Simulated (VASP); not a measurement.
A run of VASP 6.6.1:

The input INCAR:

```
PREC = Accurate
ENCUT = 520
EDIFF = 1E-6
ISMEAR = 0
SIGMA = 0.05
LREAL = F
LASPH = T
NELM = 80
ALGO = Normal
ISIF = 2
LWAVE = F
LCHARG = F
ISPIN = 2
MAGMOM = 1 -1 0 0 0 0
LORBIT = 11
LMAXMIX = 4
LDAU = T
LDAUTYPE = 2
LDAUL = 2 -1
LDAUU = 6 0
LDAUJ = 0 0
LDAUPRINT = 1
GGA = PE
NBANDS = 39
```

File KPOINTS:

```
Automatic mesh
0
Gamma
  6 6 3
```

Contents of POSCAR:

```
MoSe2
1.0
    1.9320921200      1.1154939100      5.8414421600
   -1.9320921200      1.1154939100      5.8414421600
    0.0000000000     -4.4619756400     11.6828843200
Mo Se
2 4
Direct
    0.0000000000      0.0000000000      0.0000000000
    0.0000000000      0.0000000000      0.5000000000
    0.2520000000      0.2520000000      0.1260000000
    0.2520000000      0.2520000000      0.6260000000
    0.7480000000      0.7480000000      0.3740000000
    0.7480000000      0.7480000000      0.8740000000
```

Potentials or basis: VASP PAW PBE potentials, release 64 (Mo_sv, Se).

Run with:

```console
$ cat potpaw_PBE.64/Mo_sv/POTCAR potpaw_PBE.64/Se/POTCAR > POTCAR
$ mpirun -np 1 vasp_std > vasp.out
```

Hardware: 1 thread of Intel(R) Xeon(R) Platinum 8488C (Sapphire Rapids) (shared host).

Question: Estimate the wall time of this run.

Answer: Run time: 14 min on 1 thread of Intel(R) Xeon(R) Platinum 8488C (Sapphire Rapids) (shared host), peak memory 0.8 GiB. Counts: scf iterations 19, k points 34.
